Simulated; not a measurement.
# Pb started midway between two neighbours in rocksalt PbS, 65 atoms, charge 0

All numbers come from an electronic-structure code (PAW, plane waves, no spin–orbit coupling) at the single k point (¼, ¼, ¼) without its symmetry partners. The atoms were relaxed with PBEsol in a fixed cell; other functionals are single points on those atoms unless said otherwise. The valence top and gap of the host come from its small cell on a dense mesh, with the band extrema sought between the mesh points, lined up by the mean potential, PBEsol gap 0.19 eV, HSE06 gap 0.71 eV, r²SCAN gap 0.55 eV.

Relaxed structure:

```xyz
65
Lattice="11.8000 0.0000 0.0000 0.0000 11.8000 0.0000 0.0000 0.0000 11.8000" Properties=species:S:1:pos:R:3 pbc="T T T"
S     2.9631    0.0331    0.0906
S     3.2077   11.6700    6.1331
S     2.9786    5.9585   11.6984
S     2.7225    6.1041    5.6484
S     8.8611    0.0448   11.7869
S     8.9645    0.0331    5.8888
S     8.8793    5.9479    0.0048
S     8.7714    5.9584    5.9041
S     0.0078    2.9888    0.0897
S    11.6491    3.2337    6.1328
S     0.0183    8.8873   11.7873
S     0.0099    8.9898    5.8885
S     5.9344    3.0031   11.7002
S     6.0811    2.7532    5.6494
S     5.9213    8.9033    0.0047
S     5.9368    8.7998    5.9047
S    11.7735    0.0018    2.8995
S     0.0034    0.0285    8.8395
S     0.0010    5.9409    2.9272
S     0.0248    5.9624    8.8637
S     5.9137    0.0289    2.9291
S     5.9386    0.0501    8.8642
S     5.9378    5.9627    2.9519
S     5.9654    5.9926    8.8923
S     3.2069    3.2327    2.7766
S     2.7238    2.7527    9.0079
S     2.9624    8.9895    2.9361
S     2.9787    8.7997    8.8629
S     8.9636    2.9886    2.9340
S     8.7742    3.0027    8.8606
S     8.8613    8.8874    2.9446
S     8.8788    8.9031    8.8474
Pb   11.7988    0.0253    0.0099
Pb   11.7448   11.7697    5.9243
Pb    0.0191    5.9457   11.7952
Pb   11.7587    6.0017    5.8954
Pb    5.9194    0.0460   11.7953
Pb    5.9756   11.7867    5.8957
Pb    5.9424    5.9685   11.7803
Pb    5.9992    6.0242    5.8640
Pb    2.9690    2.9958   11.7916
Pb    2.1401    2.1640    5.0670
Pb    2.9697    8.8988   11.8000
Pb    2.9724    8.8889    5.8988
Pb    8.8723    2.9952   11.7984
Pb    8.8649    2.9957    5.8954
Pb    8.8716    8.8979   11.7979
Pb    8.8733    8.8985    5.8959
Pb    2.9985   11.7697    2.8711
Pb    2.9697   11.7866    8.9014
Pb    2.9691    6.0012    2.8854
Pb    2.9375    6.0250    8.9266
Pb    8.8836    0.0251    2.9249
Pb    8.8693    0.0458    8.8454
Pb    8.8690    5.9454    2.9453
Pb    8.8539    5.9685    8.8685
Pb   11.7448    3.0265    2.8712
Pb   11.7599    2.9969    8.9004
Pb   11.7987    8.9112    2.9250
Pb    0.0189    8.8962    8.8455
Pb    5.9743    2.9968    2.8861
Pb    5.9991    2.9652    8.9256
Pb    5.9193    8.8963    2.9452
Pb    5.9426    8.8809    8.8686
Pb    3.8110    3.8377    6.7379
```

Chemical potentials μ are those of reference phases of the elements at zero temperature by the same functional (the usual solids, diamond for C, grey Sn, and the molecules H2, N2, O2, F2, Cl2, Br2 and S8).

```
functional  E(defect) − E(host) − Σ nμ + q·E_VBM (eV)  monopole (eV)  alignment (eV)  formation energy at E_F = VBM (eV)  moment (μB)            wall time, shared host
    PBEsol                                       3.16           0.00            0.00                                3.16  0 (no spin)  42 s on NVIDIA H100 (relaxation)
```

(1) Estimate the formation energy and moment that HSE06 gives on these atoms.

HSE06 one-electron levels near the gap (the ten most localised at most), from the host's valence top:

```
level (eV)  spin  filling  atoms sharing it  element of the atom with most weight
     -0.20  both     2.00              26.1                                spread
      0.38  both     2.00              10.9                                    Pb
```

r²SCAN one-electron levels near the gap (the ten most localised at most), from the host's valence top:

```csv
level (eV),spin,filling,atoms sharing it,element of the atom with most weight
-0.13,both,2.00,26.7,spread
0.39,both,2.00,11.2,Pb
```

The charge may sit partly in a band of the host, at the cell's one k point and not at the band edge; then the formation energy is too high and the charge correction doesn't apply as it stands.

All elements are taken at their own reference at once; growth conditions shift these energies, within the limits that competing phases set.

One k point and a cell of this size can leave errors of several tenths of an eV in such numbers.

Results:

(1) 3.73 eV at E_F = VBM, moment 0 (no spin). r²SCAN gives 3.67 eV.
